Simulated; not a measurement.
Computed with an electronic-structure code, DFT PBE, scalar-relativistic, plane waves, PAW. All cells share a 420 eV cutoff and Γ-centred k meshes spaced about 0.3 Å⁻¹ or finer (0.25 for metals, 2π included). Collinear spin where magnetic atoms keep a moment.

All energies are static (0 K, no zero-point motion).

Two forms of Fe2S3 were relaxed alike.

A. (ferromagnetic moments up to 1.0 μB)

```
CELL_PARAMETERS angstrom
3.28914 0.00000 0.00000
-1.64457 2.84848 0.00000
0.00000 0.00000 17.78152
ATOMIC_POSITIONS crystal
Fe 0.33333 0.66667 0.32800
Fe 0.66667 0.33333 0.82800
Fe 0.66667 0.33333 0.67200
Fe 0.33333 0.66667 0.17200
S 0.33333 0.66667 0.60546
S 0.66667 0.33333 0.10546
S 0.66667 0.33333 0.39454
S 0.33333 0.66667 0.89454
S 0.00000 0.00000 0.25000
S 0.00000 0.00000 0.75000
```

B. (no moments)

```
CELL_PARAMETERS angstrom
2.61785 -3.88868 0.00000
2.61785 3.88868 0.00000
0.00000 0.00000 3.30705
ATOMIC_POSITIONS crystal
Fe 0.50000 0.00000 0.50000
Fe 0.00000 0.50000 0.50000
S 0.85266 0.14734 0.00000
S 0.14734 0.85266 0.00000
S 0.50000 0.50000 0.50000
```

Question: Which is lower in energy, and by how much?

Answer: A is lower, by 163 meV/atom. A has space group P6_3/mmc (No. 194), 16.7 Å³/atom and no gap on its mesh; B has space group Cmmm (No. 65), 13.5 Å³/atom and no gap. Counting S atoms around Fe (those within 1.25 times the shortest such distance or 1.15 times the sum of covalent radii), A and B both have Fe 6. B holds S–S pairs (shortest 2.29 Å); in A the shortest S–S distance is 3.20 Å. Their magnetic states differ too, which can make part of the margin. Both come from trial cells of a structure search.

Weakly bound directions are ill-defined at this level, which has no dispersion term (P6_3/mmc), and this can change margins and order among such cells. No Hubbard U is applied to the 3d shell of Fe. Trial moments fell under 0.15 μB along the way in Cmmm; another start might hold them. Cells relaxed within their symmetry can be saddle points.

Time and hardware: 3 of the runs behind this (PBE cell relaxation; inputs of 5 to 10 atoms) took 96 s to 8.5 min of wall time each, on one thread of Arm Neoverse V1. Launch command: `dft run input.yaml --threads 1 --pin off --max-ram 2560MiB --backend cpu --events-out ev --progress --plain --runs-dir out`. The hosts were shared, and the program was a development build.
